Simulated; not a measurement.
# CdSe polymorphs, one row open

These are results of DFT PBE, scalar-relativistic, plane waves, PAW, not measurements. Settings: cutoff 420 eV, Γ-centred meshes spaced at most about 0.3 Å⁻¹, and about 0.25 Å⁻¹ or finer for metals (2π included), Gaussian smearing. No spin polarisation.

These are static total energies at zero pressure. Rows are sorted by volume; energies count from the lowest form computed. Coordination counts Se atoms around Cd (those within 1.25 times the shortest such distance or 1.15 times the sum of covalent radii). The table shows 5 of 11 forms computed.

```csv
row,form,source,atoms,coordination,V (Å³/atom),gap on mesh (eV),ΔE (meV/atom)
1,P6/mmm,invented,2,Cd 2,23.2,0,735
2,"zinc blende type, F-43m",Materials Project,2,Cd 4,29.7,0.49,0
3,Pmmm,invented,6,Cd 4,30.6,0,202
4,Pm-3n,invented,12,Cd 4,36.8,0.65,?
5,I-43m,invented,8,Cd 4,37.8,0.92,116
```

The cell of row 4:

```cif
data_structure
_symmetry_space_group_name_H-M 'P 1'
_symmetry_Int_Tables_number 1
_cell_length_a 7.6166
_cell_length_b 7.6166
_cell_length_c 7.6166
_cell_angle_alpha 90.000
_cell_angle_beta 90.000
_cell_angle_gamma 90.000
_cell_volume 441.86
loop_
_atom_site_label
_atom_site_type_symbol
_atom_site_fract_x
_atom_site_fract_y
_atom_site_fract_z
_atom_site_occupancy
Cd1 Cd 0.50000 0.00000 0.75000 1
Cd2 Cd 0.75000 0.50000 0.00000 1
Cd3 Cd 0.00000 0.75000 0.50000 1
Cd4 Cd 0.50000 0.00000 0.25000 1
Cd5 Cd 0.25000 0.50000 0.00000 1
Cd6 Cd 0.00000 0.25000 0.50000 1
Se1 Se 0.00000 0.50000 0.75000 1
Se2 Se 0.75000 0.00000 0.50000 1
Se3 Se 0.50000 0.75000 0.00000 1
Se4 Se 0.00000 0.50000 0.25000 1
Se5 Se 0.25000 0.00000 0.50000 1
Se6 Se 0.50000 0.25000 0.00000 1
```

Question: How far above the lowest form does the open row lie?

Answer: 73 meV/atom, which puts it above row 2 and below row 5. Counting Se atoms around Cd, row 4 and the lowest form (row 2) both have Cd 4. Shaken at random and relaxed again, this cell came back.

The Crystallography Open Database (COD) lists a cell that the form in P6_3mc (No. 186) matches; that form lies 1 meV/atom higher at this level, which the functional's error, temperature or pressure may reverse in nature.

Kohn–Sham gaps at this level usually fall short of measured ones. The zero gap of Pmmm may come from the functional, which often closes small gaps. Cells without such a test can be saddle points. Some candidate types were left out of the draw beforehand, so a known form may be missing.
